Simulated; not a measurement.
YbAl$_{2}$Ge$_{2}$As, a cell with a point defect

```
Yb Ge Al As
1.0
     2.24240    3.88904    0.00299
    -2.24803    3.89229   -0.00573
     0.01472   -0.00268    7.57385
Yb Ge Al As
1 2 2 1
Cartesian
  2.1379 3.8988 7.3768
  -0.0542 2.6067 5.4382
  0.0450 5.1146 1.9944
  -0.0317 2.6911 2.9361
  -0.0085 5.1243 4.7711
  1.9143 4.1121 3.7518
```

Level: LDA, no spin polarisation; 420 eV; 5×5×3 (shifted by 0, 0.5, 0.5 steps) mesh; fermi-dirac occupations (width 0.1 eV); the program, fixed geometry.

**Stress.** The pressure is -2.1 GPa (compression positive), so with the atoms held at these fractions the cell would first shrink; the forces are large, so a full relaxation may end otherwise. The principal stresses -5.2, -1.6, 0.3 GPa differ, so its shape would change too.
**Formation energy.** 0.05 eV an atom against the elements' usual phases (free molecules for gases, crystals otherwise, with no correction for O₂ or N₂), too near zero to call. Relaxing would lower it.
**Charges.** Bader charges in e: Yb +1.24, Al +1.16 to +1.27, Ge -1.44 to -1.09, As -1.13. In the mean Yb gives up most and Ge takes most.
**Electronic structure.** It is a metal, with about 4.4 states/eV a cell as the mean within 0.25 eV of the Fermi level, mostly Ge p (27 %), As p (17 %) and Al p (13 %).

Origin: a cell with a point defect, so it need not be a known compound. Caveats: no spin polarisation, so a magnetic state may lie lower; the k mesh is coarse if the cell is a metal; atoms or cell far from equilibrium; f levels without a U or exact exchange are poorly placed.

The run behind this (6 atoms in its input) took 54 s on 2 threads (processor not recorded). The program was a development build.
